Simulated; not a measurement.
**From formation energies to a reaction energy: InGa2As3**

Theory: DFT PBE, scalar-relativistic, plane waves, PAW. All cells share a 420 eV cutoff and Γ-centred k meshes spaced at most about 0.3 Å⁻¹ (about 0.25 or finer for metals, 2π included). No spin polarisation.

Formation energies are uncorrected and refer to the elements' standard structures at the same level.

These are static total energies at zero pressure. For metals, differences of a few meV/atom aren't resolved. The reference form of As is held partly by dispersion forces, which this level lacks.

A trial structure of InGa2As3 (reached from: In and Ga ordered on zinc blende sites; relaxed: space group I-4m2 (No. 119), a = 4.158 Å, c = 17.766 Å) has a formation energy of -0.299 eV/atom. At its composition the lowest mixture among the elements and 9 reference phases computed alike (others may be missing) consists of these:

| phase | source | ΔE_f (eV/atom) |
| --- | --- | --- |
| GaAs (F-43m) | COD | -0.352 |
| InAs (F-43m) | Materials Project | -0.244 |

Question: Write the balanced decomposition and find its energy per atom, per formula unit and per mole of formula units.

Answer: Balancing In, Ga and As gives InGa2As3 → 2 GaAs + InAs. The left side holds 6 atoms, and the products take 4/6 (GaAs) and 2/6 (InAs) of them. The mixture therefore lies at 4/6 × (-0.352) + 2/6 × (-0.244) = -0.316 eV/atom. The reaction energy is -0.316 − (-0.299) = -0.017 eV/atom. Times 6 atoms that is -0.102 eV per InGa2As3, and times 96.485 it is -10 kJ per mole of InGa2As3. Decomposition is downhill, so the trial structure is unstable against this mixture. A margin this small is within the errors of the functional.
